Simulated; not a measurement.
# Structures of TeRu: which is lowest?

Plane-wave DFT with scalar-relativistic PAW potentials, cutoff 420 eV, Γ-centred meshes chosen by cell and gap, Gaussian smearing with energies taken to zero width. Every cell was relaxed (cell and atoms) in a run of its own, within the symmetry of its start. Functional: PBE.

Relaxed structures (starts from databases or built by putting these elements on another compound's sites):
A. Fm-3m, 2 atoms in the computed cell, a = 5.443 Å; sites (symmetry × multiplicity) Te m-3m × 4, Ru m-3m × 4; start: built
B. P6_3mc, 4 atoms in the computed cell, a = 3.900 Å, c = 7.588 Å; sites (symmetry × multiplicity) Te 3m. × 2, Ru 3m. × 2; start: built
C. Pm-3m, 2 atoms in the computed cell, a = 3.320 Å; sites (symmetry × multiplicity) Te m-3m × 1, Ru m-3m × 1; start: built

Problem. Rank them by energy. Could pressure change the order?

Solution.
| structure | group | E − E(lowest) (meV/atom) | V (Å³/atom) | gap on mesh (eV) |
| --- | --- | --- | --- | --- |
| B | P6_3mc | 0.0 | 24.99 | 0.00 |
| C | Pm-3m | 45 | 18.30 | 0.00 |
| A | Fm-3m | 132 | 20.15 | 0.00 |

B is lowest, 45 meV/atom under C. C is denser by 6.69 Å³/atom, so pressure favours it: ΔE/ΔV, with ΔE in eV and 1 eV/Å³ = 160.2 GPa, gives about 1.1 GPa for equal enthalpy if both cells were rigid, a rough figure since the two compress differently. Other structures may lie lower than all of these, and vibrations aren't counted.

Spin-orbit coupling is left out, which matters for the bands of heavy elements.

Time and hardware: 3 timed runs behind this (PBE cell relaxation; inputs of 2 to 4 atoms) took 18 s to 3.9 min of wall time each, on one thread of Intel Xeon Platinum 8488C (Sapphire Rapids). Launch command: `dft run input.yaml --threads 1 --pin off --max-ram 2560MiB --backend cpu --events-out ev --progress --plain --runs-dir out`. The hosts were shared, so the times are rough. The program was a development build.
